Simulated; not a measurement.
# Converging the field response of a SrTe (001) film

Aim: a convergence study of the equivalent conductor thickness of a SrTe (001) film, with the cost of each setting.

Program: an electronic-structure code. Level of theory: plane-wave DFT, PBE, built-in PAW, in the first sound run; inputs show where later runs differ. Results are calculated unless marked as measured.

## 1. The starting structure

The cell holds 10 atoms: 5 Sr and 5 Te. Its edges and angles: a = 4.709 Å, b = 4.709 Å, c = 31.320 Å, α = 90.0°, β = 90.0°, γ = 90.0°. It derives from SrTe (rocksalt SrTe). Vacuum lies along c.

## 2. Single point, setting first choice

The first choice: the default cutoff of 420 eV, a 6×6×1 mesh, 18 Å of vacuum, 0.1 V/Å and a tight threshold. Each later run changes one input against this one; other functionals and files bring their own cutoffs.

File input.yaml:

```yaml
crystal:
  lattice:
    - [4.70933116, 0.0, 0.0]
    - [0.0, 4.70933116, 0.0]
    - [0.0, 0.0, 31.32]
  atoms:
    - { symbol: Sr, position: [0.5, 0.5, 0.2873563218] }
    - { symbol: Te, position: [0.0, 0.0, 0.2873563218] }
    - { symbol: Sr, position: [0.0, 0.0, 0.3936781609] }
    - { symbol: Te, position: [0.5, 0.5, 0.3936781609] }
    - { symbol: Sr, position: [0.5, 0.5, 0.5] }
    - { symbol: Te, position: [0.0, 0.0, 0.5] }
    - { symbol: Sr, position: [0.0, 0.0, 0.6063218391] }
    - { symbol: Te, position: [0.5, 0.5, 0.6063218391] }
    - { symbol: Sr, position: [0.5, 0.5, 0.7126436782] }
    - { symbol: Te, position: [0.0, 0.0, 0.7126436782] }
kpoints:
  mp_grid: { grid: [6, 6, 1] }
hamiltonian:
  xc: pbe
scf:
  occupations: { method: fixed }
  convergence: { dr2_threshold: 1.0e-10 }
efield:
  axis: 3
  dipole_correction: true
  ramp_position: 0.97
  ramp_width: 0.06
  amplitude: 0.1
output:
  write_potential: true
  write_density: true
  volumetric_format: npy
```

Started as:

```
dft run input.yaml --threads 4 --pin off --max-ram 6144MiB --backend cpu --events-out ev --progress --plain --runs-dir out
```

Numbers of over 12 decimals in the logs are rounded to 6 here.

The program printed:

```text
Engine: dft, aarch64-unknown-linux-gnu
Pseudopotentials: kind: paw
Pseudopotential: Sr, paw, valence charge 10, recommended cutoff 420 eV (normal), Sr.paw
Pseudopotential: Te, paw, valence charge 16, recommended cutoff 420 eV (normal), Te.paw
Functional definition: PBE
  parameter kappa = 0.804
  parameter beta = 0.066725
  exchange = pbe_x(kappa = kappa, mu = beta*pi^2/3)
  correlation = pbe_c(beta = beta)
Crystal: 10 atoms, lattice volume = 694.609 Å³
Basis set: ecut = 420 eV, 13553 PW (Γ)
Bands: 78, of which v1, the nominal top of the filled ones, is band 65 counted from 1 (64 counted from 0)
Symmetry: 8 space group operations
k-points: 10 of 36
Non-local potential: Sr, projectors of the file, l = 0: 3, l = 1: 2, l = 2: 2
Non-local potential: Te, projectors of the file, l = 0: 2, l = 1: 2, l = 2: 2, l = 3: 2
PAW form: soft (Blöchl's): semilocal exchange-correlation on the pseudo side does not see the compensation charge
PAW one-centre angular grid: Sr, 110 points (default); XC on 64 Gauss nodes
PAW one-centre angular grid: Te, 590 points (default); XC on 64 Gauss nodes
Initial density: superposition of atomic densities (neutral atoms: chi_scale 0, normalization atom, screened)
Initial wavefunctions: pseudopotential atomic-orbital guess
Functional: x = pbe(κ = 0.804, μ = 0.219515), c = pbe(β = 0.066725)
SCF iter   1: F=—  HF=-52638.590422 eV  |F-HF|=—  |Δ(HF+E_count)|=         —  Δρ=1.40e-2  dr2=4.48e0  ethr=3.10e-3  p=0.205 e·Å  D=5.35e-2 V/Å  ΔV_dip=-1.67 eV  dr2_dipole=3.80e-3  V_vac-E_F(+/−)=7.68/6.48 eV  ⟨swp⟩=7.9  Hψ=3078  notcnv=0  defer=102
efield: sawtooth ramp at fractional position 0.9700 (set: `efield.ramp_position`, or a place that a band, a saddle search or an elastic batch's reference lends), width 0.0600; the density the first Hamiltonian is built on has a dipole p = 0.205 e·Å; the dipole correction subtracts the counter field D = 5.35e-2 V/Å, which shifts the + side's vacuum level by -1.67 eV against the − side's; the planar-averaged density in the ramp window peaks in size at 3.0e-6 e/Å³
preconditioner: auto → Resta (q_TF=auto, 2.063 Å⁻¹)  ε∞=2.3  [insulator: Δε(μ)=2.151 eV  Ē_g=7.905 eV  n_scr=116 (ndim 8)  ℏωp=8.9 eV  f_vac=0.429  ε∞_Penn≈2.3  vacuum switching on, ρ_ref=4.5e-3 e/Å³]
SCF iter   2: F=—  HF=-52637.589210 eV  |F-HF|=—  |Δ(HF+E_count)|=    1.00e0  Δρ=7.09e-3  dr2=7.52e-1  ethr=3.10e-3  p=0.166 e·Å  D=4.33e-2 V/Å  ΔV_dip=-1.36 eV  dr2_dipole=4.71e-4  V_vac-E_F(+/−)=5.88/4.36 eV  ⟨swp⟩=4.3  Hψ=1216  notcnv=0  defer=104  κ⁻¹=1.0e0(r=1)
SCF iter   3: F=—  HF=-52637.537745 eV  |F-HF|=—  |Δ(HF+E_count)|=   5.15e-2  Δρ=3.23e-3  dr2=1.13e-1  ethr=5.78e-4  p=0.185 e·Å  D=4.81e-2 V/Å  ΔV_dip=-1.51 eV  dr2_dipole=3.08e-4  V_vac-E_F(+/−)=5.26/3.88 eV  ⟨swp⟩=4.0  Hψ=1001  notcnv=0  defer=108  κ⁻¹=9.6e-2(r=2)
SCF iter   4: F=—  HF=-52637.571762 eV  |F-HF|=—  |Δ(HF+E_count)|=   3.40e-2  Δρ=1.44e-3  dr2=1.85e-2  ethr=8.69e-5  p=0.173 e·Å  D=4.50e-2 V/Å  ΔV_dip=-1.41 eV  dr2_dipole=1.40e-4  V_vac-E_F(+/−)=4.96/3.49 eV  ⟨swp⟩=4.1  Hψ=1212  notcnv=0  defer=110  κ⁻¹=1.3e-2(r=3)
SCF iter   5: F=—  HF=-52637.586038 eV  |F-HF|=—  |Δ(HF+E_count)|=   1.43e-2  Δρ=4.40e-4  dr2=1.44e-3  ethr=1.43e-5  p=0.181 e·Å  D=4.73e-2 V/Å  ΔV_dip=-1.48 eV  dr2_dipole=6.26e-5  V_vac-E_F(+/−)=4.83/3.43 eV  ⟨swp⟩=4.3  Hψ=1100  notcnv=0  defer=110  κ⁻¹=1.3e-3(r=4)
SCF iter   6: F=—  HF=-52637.587380 eV  |F-HF|=—  |Δ(HF+E_count)|=   1.34e-3  Δρ=1.70e-4  dr2=2.08e-4  ethr=1.10e-6  p=0.176 e·Å  D=4.59e-2 V/Å  ΔV_dip=-1.44 eV  dr2_dipole=1.79e-5  V_vac-E_F(+/−)=4.80/3.36 eV  ⟨swp⟩=3.2  Hψ=1079  notcnv=0  defer=110  κ⁻¹=2.3e-4(r=5)
SCF iter   7: F=—  HF=-52637.587561 eV  |F-HF|=—  |Δ(HF+E_count)|=   1.81e-4  Δρ=7.43e-5  dr2=3.40e-5  ethr=1.60e-7  p=0.179 e·Å  D=4.65e-2 V/Å  ΔV_dip=-1.46 eV  dr2_dipole=1.10e-6  V_vac-E_F(+/−)=4.79/3.37 eV  ⟨swp⟩=2.7  Hψ=1139  notcnv=0  defer=110  κ⁻¹=3.0e-5(r=6)
SCF iter   8: F=—  HF=-52637.587641 eV  |F-HF|=—  |Δ(HF+E_count)|=   7.98e-5  Δρ=2.81e-5  dr2=4.94e-6  ethr=2.62e-8  p=0.178 e·Å  D=4.64e-2 V/Å  ΔV_dip=-1.45 eV  dr2_dipole=2.23e-9  V_vac-E_F(+/−)=4.79/3.37 eV  ⟨swp⟩=2.0  Hψ=911  notcnv=0  defer=108  κ⁻¹=1.9e-6(r=7)
SCF iter   9: F=—  HF=-52637.588031 eV  |F-HF|=—  |Δ(HF+E_count)|=   3.90e-4  Δρ=7.30e-6  dr2=5.78e-7  ethr=3.80e-9  p=0.178 e·Å  D=4.64e-2 V/Å  ΔV_dip=-1.45 eV  dr2_dipole=3.71e-9  V_vac-E_F(+/−)=4.79/3.37 eV  ⟨swp⟩=2.8  Hψ=1409  notcnv=0  defer=106  κ⁻¹=1.1e-7(r=8)
SCF iter  10: F=—  HF=-52637.588031 eV  |F-HF|=—  |Δ(HF+E_count)|=   2.66e-7  Δρ=2.15e-6  dr2=1.09e-7  ethr=4.44e-10  p=0.178 e·Å  D=4.64e-2 V/Å  ΔV_dip=-1.45 eV  dr2_dipole=9.73e-10  V_vac-E_F(+/−)=4.79/3.37 eV  ⟨swp⟩=2.0  Hψ=1059  notcnv=0  defer=107  κ⁻¹=4.9e-7(r=8)
SCF iter  11: F=—  HF=-52637.588031 eV  |F-HF|=—  |Δ(HF+E_count)|=   1.89e-8  Δρ=7.72e-7  dr2=3.00e-9  ethr=8.40e-11  p=0.178 e·Å  D=4.64e-2 V/Å  ΔV_dip=-1.45 eV  dr2_dipole=2.37e-11  V_vac-E_F(+/−)=4.79/3.37 eV  ⟨swp⟩=2.0  Hψ=1057  notcnv=0  defer=107  κ⁻¹=9.7e-8(r=8)
SCF iter  12: F=—  HF=-52637.588031 eV  |F-HF|=—  |Δ(HF+E_count)|=   8.39e-9  Δρ=2.55e-7  dr2=2.66e-10  ethr=2.31e-12  p=0.178 e·Å  D=4.64e-2 V/Å  ΔV_dip=-1.45 eV  dr2_dipole=2.08e-12  V_vac-E_F(+/−)=4.79/3.37 eV  ⟨swp⟩=2.1  Hψ=1077  notcnv=0  defer=107  κ⁻¹=5.4e-8(r=8)
SCF iter  13: F=-52637.588031 eV  HF=-52637.588031 eV  |F-HF|=5.82e-11  |Δ(HF+E_count)|=  9.39e-10  Δρ=9.90e-8  dr2=3.92e-11  ethr=1.00e-12  p=0.178 e·Å  D=4.64e-2 V/Å  ΔV_dip=-1.45 eV  dr2_dipole=2.08e-13  V_vac-E_F(+/−)=4.79/3.37 eV  ⟨swp⟩=26.9  Hψ=5754  notcnv=0
SCF 1 converged in 13 iterations: F = -52637.588031 eV  dr2 = 3.92e-11
  greatest PAW one-centre occupation: 0.998 electrons in one spin orbital (limit 2), on the Te atom at site 3 (counted from 0), in its partial waves of l = 2
WARN: The output density's exchange-correlation potential varies sharply where the density is thin. Do not read a vacuum level from v_tot or v_xc, or from such a field of the output density. On a cell that repeats whose density bears no net charge and no dipole along the vacuum's axis use v_es (v_loc + v_h of the components); under efield.dipole_correction with no amplitude use v_es + v_field, which holds any externa [...]
SCF converged after 13 iterations
Stability not checked: this state was not tested for a lower state beside it, because the mixer in use, unlike msr1, does not test its closes by its own steps (another_mixer; see scf.mixing.algorithm and scf.lower_state_search)
Free energy (F): -52637.588031 eV
Harris-Foulkes:  -52637.588031 eV  (|F-HF|=5.82e-11)
Internal energy: -52637.588031 eV  (E = F + TS)
E sigma→0 (E₀):  -52637.588031 eV
Fermi energy:    1.665822 eV
Dipole field:    D = 0.046419 V/Å  (p = 0.178186 e·Å, saw-weighted, corrected)
Work function:   not extracted (applied field tilts the vacuum); planar V_es + V_field profile in the machine report
Levels:          The Fermi level and band energies are counted from a zero that moves with the ramp; work functions are not
--- Per-component energies (eV) ---
  E_band       = -2520.122594
  E_kinetic    = 2127.909684
  E_local      = -92342.259401  (includes V_loc(G=0)·N_el)
  E_nonlocal   = -539.642209
  E_hartree    = 45838.584142
  E_xc         = -1490.182255
  E_vxc        = -1333.842338  (∫ρ·V_xc dr)
  E_paw        = -36788.517954  (= ΣΔE_a)
  E_vpaw       = -2109.446323  (= ΣTr[D̂ρ^β])
  E_aug_tail   = -0.000880  (compensation charges beyond the density's cutoff)
  E_efield     = -0.013683  (sawtooth field / dipole correction)
  E_vefield    = -0.009547  (∫n·V_field dr)
  E_ewald      = 30556.534525
  E_smearing   = -0.000000  (= −TS)
  E_closure    = 0.000000  (closes the sum)
  Σ components = -52637.588031   (vs F -52637.588031, Δ=0.00e0)
--- Band table (eV; the first three rows and the last of 10) ---
  k-point 0: bands = [... 61 lower, 1.4782, 1.4782, 1.6658, 1.6658, 3.4500, 3.6632, 3.9694, 4.0763, ... 9 higher]
  k-point 1: bands = [... 61 lower, 1.1058, 1.2422, 1.3458, 1.4018, 4.0036, 4.1813, 4.3136, 4.4710, ... 9 higher]
  k-point 2: bands = [... 61 lower, 0.8483, 0.8769, 0.9816, 1.0366, 4.5733, 4.8790, 5.1503, 5.2055, ... 9 higher]
  k-point 9: bands = [... 61 lower, 0.8415, 0.8415, 0.9546, 1.2096, 3.6446, 3.6446, 4.3146, 4.3146, ... 9 higher]
```

The job ended after 25 s (4 threads of Arm Neoverse V1, shared host; peak memory 1.5 GiB; 95 s of CPU time).

Reading the cycles: dr2 is the Hartree energy of the density residual (eV), the measure of convergence; HF is the Harris–Foulkes estimate of the energy, which meets the free energy F at convergence.

This step gave:

* gap on the k-mesh: 1.784 eV
* dipole along the normal: 0.1782 e·Å
* equivalent conductor thickness p/(ε₀AE): 14.54 Å

Running mean over 3.33 Å of the planar mean, with the applied field; the ramp of the sawtooth is left out. Electron's electrostatic potential energy less the highest filled level against z:

| z (Å) | electron's electrostatic potential energy less the highest filled level (eV) |
| --- | --- |
| 4 | 3.67 |
| 5 | 3.75 |
| 6 | 3.65 |
| 7 | 1.89 |
| 8 | -1.59 |
| 9 | -2.37 |
| 10 | -2.28 |
| 11 | -2.24 |
| 12 | -2.22 |
| 13 | -2.22 |
| 14 | -2.22 |
| 15 | -2.21 |
| 16 | -2.19 |
| 17 | -2.17 |
| 18 | -2.15 |
| 19 | -2.11 |
| 20 | -2.09 |
| 21 | -2.09 |
| 22 | -2.15 |
| 23 | -1.87 |
| 24 | 1.01 |
| 25 | 3.87 |
| 26 | 4.38 |
| 27 | 4.52 |
| 28 | 4.62 |

The dipole corresponds to a conductor 14.538 Å thick.

## 3. Run, box 31.3 Å

Edit input.yaml of step 2 so:

```diff
@@ -29,2 +29,4 @@
   amplitude: 0.1
+basis:
+  ecutwfc: "250 eV"
 output:
```

The program printed:

```text
Warning: basis.ecutwfc = 250 eV is below the records' recommended 420 eV, and the density's cutoff is lower with it unless basis.ecutrho_ratio is high enough to keep the records' density cutoff: compare with a run at a higher cutoff
[...]
Crystal: 10 atoms, lattice volume = 694.609 Å³
Basis set: ecut = 250 eV, 6177 PW (Γ)
[...]
k-point 0: bands = [... 61 lower, 1.4754, 1.4754, 1.6647, 1.6647, 3.4540, 3.6687, 3.9759, 4.0558, ... 9 higher]
  k-point 1: bands = [... 61 lower, 1.1031, 1.2407, 1.3433, 1.4005, 4.0070, 4.1830, 4.3060, 4.4728, ... 9 higher]
  k-point 2: bands = [... 61 lower, 0.8474, 0.8751, 0.9813, 1.0341, 4.5689, 4.8765, 5.1528, 5.2057, ... 9 higher]
  k-point 9: bands = [... 61 lower, 0.8386, 0.8386, 0.9523, 1.2078, 3.6505, 3.6505, 4.3213, 4.3213, ... 9 higher]
[key lines of the parts left out:]
SCF converged after 13 iterations
Free energy (F): -52633.170157 eV
Fermi energy:    1.664740 eV
Dipole field:    D = 0.046417 V/Å  (p = 0.178180 e·Å, saw-weighted, corrected)
```

It took 11 s on 4 threads; peak memory 0.84 GiB; 44 s of CPU time.

The dipole corresponds to a conductor 14.538 Å thick, -0.00 % from the first choice, at 0.46 times its CPU time.

## 4. Run, box 31.3 Å (run 2)

Edit input.yaml of step 3 so:

```diff
@@ -30,3 +30,3 @@
 basis:
-  ecutwfc: "250 eV"
+  ecutwfc: "330 eV"
 output:
```

The program printed:

```text
[...]
Crystal: 10 atoms, lattice volume = 694.609 Å³
Basis set: ecut = 330 eV, 9349 PW (Γ)
Bands: 78, of which v1, the nominal top of the filled ones, is band 65 counted from 1 (64 counted from 0)
Symmetry: 8 space group operations
k-points: 10 of 36
[...]
k-point 0: bands = [... 61 lower, 1.4786, 1.4786, 1.6663, 1.6663, 3.4500, 3.6633, 3.9695, 4.0764, ... 9 higher]
  k-point 1: bands = [... 61 lower, 1.1060, 1.2425, 1.3461, 1.4020, 4.0037, 4.1814, 4.3139, 4.4712, ... 9 higher]
  k-point 2: bands = [... 61 lower, 0.8485, 0.8771, 0.9818, 1.0369, 4.5737, 4.8792, 5.1505, 5.2056, ... 9 higher]
  k-point 9: bands = [... 61 lower, 0.8418, 0.8418, 0.9547, 1.2098, 3.6447, 3.6447, 4.3147, 4.3147, ... 9 higher]
[key lines of the parts left out:]
SCF converged after 13 iterations
Free energy (F): -52637.538642 eV
Fermi energy:    1.666292 eV
Dipole field:    D = 0.046419 V/Å  (p = 0.178185 e·Å, saw-weighted, corrected)
```

Elapsed: 17 s, on 4 threads; peak memory 1.1 GiB.

The dipole corresponds to a conductor 14.538 Å thick, -0.00 % from the first choice, at 0.72 times its CPU time.

## 5. Single point, box 31.3 Å

Edit input.yaml of step 4 so:

```diff
@@ -30,3 +30,3 @@
 basis:
-  ecutwfc: "330 eV"
+  ecutwfc: "600 eV"
 output:
```

The program printed:

```text
[...]
Crystal: 10 atoms, lattice volume = 694.609 Å³
Basis set: ecut = 600 eV, 23201 PW (Γ)
Bands: 78, of which v1, the nominal top of the filled ones, is band 65 counted from 1 (64 counted from 0)
Symmetry: 8 space group operations
k-points: 10 of 36
[...]
k-point 0: bands = [... 61 lower, 1.4782, 1.4782, 1.6658, 1.6658, 3.4498, 3.6631, 3.9692, 4.0761, ... 9 higher]
  k-point 1: bands = [... 61 lower, 1.1057, 1.2422, 1.3458, 1.4017, 4.0034, 4.1811, 4.3134, 4.4708, ... 9 higher]
  k-point 2: bands = [... 61 lower, 0.8483, 0.8769, 0.9816, 1.0366, 4.5731, 4.8787, 5.1501, 5.2053, ... 9 higher]
  k-point 9: bands = [... 61 lower, 0.8414, 0.8414, 0.9545, 1.2096, 3.6445, 3.6445, 4.3144, 4.3144, ... 9 higher]
[key lines of the parts left out:]
SCF converged after 13 iterations
Free energy (F): -52637.592567 eV
Fermi energy:    1.665786 eV
Dipole field:    D = 0.046418 V/Å  (p = 0.178181 e·Å, saw-weighted, corrected)
```

It took 44 s on 4 threads; peak memory 2.4 GiB.

The dipole corresponds to a conductor 14.538 Å thick, -0.00 % from the first choice, at 1.8 times its CPU time.

## 6. Single point, box 31.3 Å (run 2)

Edit input.yaml of step 5 so:

```diff
@@ -17,3 +17,3 @@
 kpoints:
-  mp_grid: { grid: [6, 6, 1] }
+  mp_grid: { grid: [1, 1, 1] }
 hamiltonian:
@@ -29,4 +29,2 @@
   amplitude: 0.1
-basis:
-  ecutwfc: "600 eV"
 output:
```

The program printed:

```text
[...]
Crystal: 10 atoms, lattice volume = 694.609 Å³
Basis set: ecut = 420 eV, 13553 PW (Γ)
Bands: 78, of which v1, the nominal top of the filled ones, is band 65 counted from 1 (64 counted from 0)
Symmetry: 8 space group operations
k-points: 1
[...]
Internal energy: -52621.003973 eV  (E = F + TS)
E sigma→0 (E₀):  -52621.003973 eV
Fermi energy:    1.772962 eV
Dipole field:    D = 0.051690 V/Å  (p = 0.198419 e·Å, saw-weighted, corrected)
Work function:   not extracted (applied field tilts the vacuum); planar V_es + V_field profile in the machine report
[...]
--- Band table (eV) ---
  k-point 0: bands = [... 61 lower, 1.6324, 1.6324, 1.7730, 1.7730, 3.2019, 3.4684, 3.7743, 4.0459, ... 9 higher]
[key lines of the parts left out:]
SCF converged after 15 iterations
Free energy (F): -52621.003973 eV
```

It took 2.1 s on 4 threads; peak memory 0.53 GiB; 7.1 s of CPU time.

The dipole corresponds to a conductor 16.189 Å thick, +11.35 % from the first choice, at 0.075 times its CPU time.

## 7. Run, box 31.3 Å (run 3)

Edit input.yaml of step 6 so:

```diff
@@ -17,3 +17,3 @@
 kpoints:
-  mp_grid: { grid: [1, 1, 1] }
+  mp_grid: { grid: [2, 2, 1] }
 hamiltonian:
```

The program printed:

```text
[...]
Crystal: 10 atoms, lattice volume = 694.609 Å³
Basis set: ecut = 420 eV, 13553 PW (Γ)
Bands: 78, of which v1, the nominal top of the filled ones, is band 65 counted from 1 (64 counted from 0)
Symmetry: 8 space group operations
k-points: 3 of 4
[...]
Work function:   not extracted (applied field tilts the vacuum); planar V_es + V_field profile in the machine report
[...]
--- Band table (eV) ---
  k-point 0: bands = [... 61 lower, 1.5458, 1.5458, 1.7257, 1.7257, 3.4738, 3.6878, 3.9904, 4.0974, ... 9 higher]
  k-point 1: bands = [... 61 lower, 0.7091, 0.7315, 0.8595, 0.9277, 4.8757, 5.1843, 5.5646, 5.6356, ... 9 higher]
  k-point 2: bands = [... 61 lower, 0.8939, 0.8939, 1.0372, 1.2806, 3.6461, 3.6461, 4.3193, 4.3193, ... 9 higher]
[key lines of the parts left out:]
SCF converged after 13 iterations
Free energy (F): -52636.430594 eV
Fermi energy:    1.725668 eV
Dipole field:    D = 0.047162 V/Å  (p = 0.181039 e·Å, saw-weighted, corrected)
```

Wall time 4.1 s (4 threads); peak memory 1 GiB.

The dipole corresponds to a conductor 14.771 Å thick, +1.60 % from the first choice, at 0.16 times its CPU time.

## 8. Single point, box 31.3 Å (run 3)

Edit input.yaml of step 7 so:

```diff
@@ -17,3 +17,3 @@
 kpoints:
-  mp_grid: { grid: [2, 2, 1] }
+  mp_grid: { grid: [3, 3, 1] }
 hamiltonian:
```

The program printed:

```text
[...]
Crystal: 10 atoms, lattice volume = 694.609 Å³
Basis set: ecut = 420 eV, 13553 PW (Γ)
Bands: 78, of which v1, the nominal top of the filled ones, is band 65 counted from 1 (64 counted from 0)
Symmetry: 8 space group operations
k-points: 3 of 9
[...]
Work function:   not extracted (applied field tilts the vacuum); planar V_es + V_field profile in the machine report
[...]
--- Band table (eV) ---
  k-point 0: bands = [... 61 lower, 1.4915, 1.4915, 1.6785, 1.6785, 3.4561, 3.6691, 3.9749, 4.0806, ... 9 higher]
  k-point 1: bands = [... 61 lower, 0.8584, 0.8882, 0.9923, 1.0470, 4.5752, 4.8795, 5.1561, 5.2105, ... 9 higher]
  k-point 2: bands = [... 61 lower, 0.7106, 0.9337, 0.9666, 1.1320, 3.9214, 4.5700, 4.6058, 4.9024, ... 9 higher]
[key lines of the parts left out:]
SCF converged after 13 iterations
Free energy (F): -52637.450133 eV
Fermi energy:    1.678462 eV
Dipole field:    D = 0.046511 V/Å  (p = 0.178540 e·Å, saw-weighted, corrected)
```

Elapsed: 7.7 s, on 4 threads; peak memory 0.97 GiB; 30 s of CPU time.

The dipole corresponds to a conductor 14.567 Å thick, +0.20 % from the first choice, at 0.31 times its CPU time.

## 9. Run, box 31.3 Å (run 4)

Edit input.yaml of step 8 so:

```diff
@@ -17,3 +17,3 @@
 kpoints:
-  mp_grid: { grid: [3, 3, 1] }
+  mp_grid: { grid: [12, 12, 1] }
 hamiltonian:
```

The program printed:

```text
[...]
Crystal: 10 atoms, lattice volume = 694.609 Å³
Basis set: ecut = 420 eV, 13553 PW (Γ)
Bands: 78, of which v1, the nominal top of the filled ones, is band 65 counted from 1 (64 counted from 0)
Symmetry: 8 space group operations
k-points: 28 of 144
[...]
k-point 0: bands = [... 61 lower, 1.4778, 1.4778, 1.6654, 1.6654, 3.4498, 3.6631, 3.9692, 4.0762, ... 9 higher]
  k-point 1: bands = [... 61 lower, 1.4027, 1.4109, 1.4731, 1.5895, 3.6164, 3.8234, 4.1059, 4.1822, ... 9 higher]
  k-point 2: bands = [... 61 lower, 1.1055, 1.2419, 1.3455, 1.4014, 4.0034, 4.1811, 4.3135, 4.4709, ... 9 higher]
  k-point 27: bands = [... 61 lower, 0.8412, 0.8412, 0.9541, 1.2092, 3.6446, 3.6446, 4.3145, 4.3145, ... 9 higher]
[key lines of the parts left out:]
SCF converged after 13 iterations
Free energy (F): -52637.589774 eV
Fermi energy:    1.665449 eV
Dipole field:    D = 0.046418 V/Å  (p = 0.178183 e·Å, saw-weighted, corrected)
```

Run time: 76 s. Hardware: 4 threads; peak memory 2.2 GiB.

The dipole corresponds to a conductor 14.538 Å thick, -0.00 % from the first choice, at 3.1 times its CPU time.

[end of part 1 of 3]

[Logs are printed without paths, hosts, clocks, repeated set-up lines and the standing remarks that a program may print on its own settings, such as how far it seeks lower states.]

[Hosts, paths, dates, database ids (printed as entryN), source tags and the programs' standing remarks are cut or masked in the printed files.]

[Maps of the electrostatic potential energy from the program leave out the sawtooth potential of an applied field or a dipole correction, so their vacuum need not be flat; planar profiles and work functions include it.]
